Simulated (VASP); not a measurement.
A run of VASP 6.6.1 is set up as follows.

File INCAR:

```
PREC = Accurate ; ENCUT = 520
EDIFF = 1E-6 ; ISMEAR = 0
SIGMA = 0.01 ; LREAL = F
LASPH = T ; NELM = 100
ALGO = Normal ; ISIF = 2
LWAVE = F ; LCHARG = F
GGA = PE ; IBRION = 2
NSW = 60 ; EDIFFG = -0.005
```

KPOINTS

```
Automatic mesh
0
Gamma
  1 1 1
```

Contents of POSCAR:

```
TlBr
1.0
    9.0000000000      0.0000000000      0.0000000000
    0.0000000000      9.0000000000      0.0000000000
    0.0000000000      0.0000000000     12.0000000000
Br Tl
1 1
Direct
    0.5017410000      0.5011150000      0.3949960000
    0.4992060000      0.5032850000      0.6104610000
```

Potentials or basis: VASP PAW PBE potentials, release 64 (Br, Tl_d).

Command:

```console
$ cat potpaw_PBE.64/Br/POTCAR potpaw_PBE.64/Tl_d/POTCAR > POTCAR
$ mpirun -np 1 vasp_gam > vasp.out
```

Question: What does it give for the gap between the frontier levels?

Answer: 3.75 eV.

Question: Estimate the energy gained by relaxing.

Answer: 14.0 meV/atom.

Final structure:
```
Br Tl
1.0
     9.00000    0.00000    0.00000
     0.00000    9.00000    0.00000
     0.00000    0.00000   12.00000
Br Tl
1 1
Direct
  0.50179 0.50108 0.39140
  0.49916 0.50332 0.61405
```

Caveat: spin-orbit coupling is left out, which as a rule narrows the gap of such compounds by several tenths of an eV.

Cost: the PBE relaxation behind this (2 atoms in its input) took 84 s on one MPI rank of AMD EPYC 9R45 (Zen 5). The host was shared with other jobs, which can slow a run.
